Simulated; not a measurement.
Structures of Rb$_{3}$Cu: which is lowest?

Plane-wave DFT with scalar-relativistic PAW potentials, cutoff 420 eV, Γ-centred meshes chosen by cell and gap, Gaussian smearing with energies taken to zero width. Every cell was relaxed (cell and atoms) in a run of its own, within the symmetry of its start. Functional: PBE.

Relaxed structures (starts from databases or built by putting these elements on another compound's sites):
A. Pm-3n, 8 atoms in the computed cell, a = 7.593 Å; sites (symmetry × multiplicity) Rb -4m.2 × 6, Cu m-3. × 2; start: built
B. P6_3/mmc, 8 atoms in the computed cell, a = 11.432 Å, c = 4.881 Å; sites (symmetry × multiplicity) Rb mm2 × 6, Cu -6m2 × 2; start: built

Question: Rank them by energy. Could pressure change the order?

Answer:
| structure | group | E − E(lowest) (meV/atom) | V (Å³/atom) | gap on mesh (eV) |
| --- | --- | --- | --- | --- |
| B | P6_3/mmc | 0.0 | 69.05 | 0.00 |
| A | Pm-3n | 52 | 54.73 | 0.00 |

B is lowest, 52 meV/atom under A. A is denser by 14.32 Å³/atom, so pressure favours it: ΔE/ΔV, with ΔE in eV and 1 eV/Å³ = 160.2 GPa, gives about 0.6 GPa for equal enthalpy if both cells were rigid, a rough figure since the two compress differently. Other structures may lie lower than all of these, and vibrations aren't counted.

Run times: of two timed runs behind this (PBE cell relaxation; inputs of 8 atoms), the shorter needed 38 s of wall time and the longer 5.7 min, on one thread of AMD EPYC 9B45 (Zen 5). Launch command: `dft run input.yaml --threads 1 --pin off --max-ram 2560MiB --backend cpu --events-out ev --progress --plain --runs-dir out`. The hosts were shared, so the times are rough. The program was a development build.
